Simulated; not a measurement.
Input and command of a calculation (plane waves; scalar-relativistic PAW potentials unless the input names others):

```yaml
crystal:
  lattice:
    - [5.6563028245, 0.0, 0.0]
    - [-2.8281514122, 4.8985019375, 0.0]
    - [0.0, 0.0, 3.8510515202]
  atoms:
    - { symbol: Pt, position: [0.5, 0.0, 0.0] }
    - { symbol: Pt, position: [0.5, 0.5, 0.0] }
    - { symbol: Pt, position: [0.0, 0.5, 0.0] }
    - { symbol: S, position: [0.0, 0.0, 0.0] }
    - { symbol: S, position: [0.3333333333, 0.6666666667, 0.5] }
    - { symbol: S, position: [0.6666666667, 0.3333333333, 0.5] }
basis:
  ecutwfc: 420
kpoints:
  mp_grid: { grid: [12, 12, 10] }
hamiltonian:
  xc: pbe
scf:
  max_iter: 100
output:
  forces: true
  eigenvalues: true
  stress: true
relax:
  adjacent_minimum: "off"
  f_tol: 0.01
  max_steps: 80
  cell: { stress_tol: 0.05 }
```

```bash
dft run input.yaml --threads 1 --pin off --max-ram 2560MiB --backend cpu --events-out ev --progress --plain --runs-dir out
```

Q: What will the program do with this input?

A: The program refuses it, because of no occupation method (scf.occupations: {"method": "gaussian", "width": 0.1} → not typed). With the sound run's settings it is accepted.

Abridged log:
```
Error: YAML parse error: `scf.occupations.method` is required: fixed only where the cell keeps a band gap throughout the run, explicit beside scf.occupations.values (under evaluate: without them), else a smearing such as fermi_dirac (scf.occupations.width is optional; its entry in the input reference gives the default)
```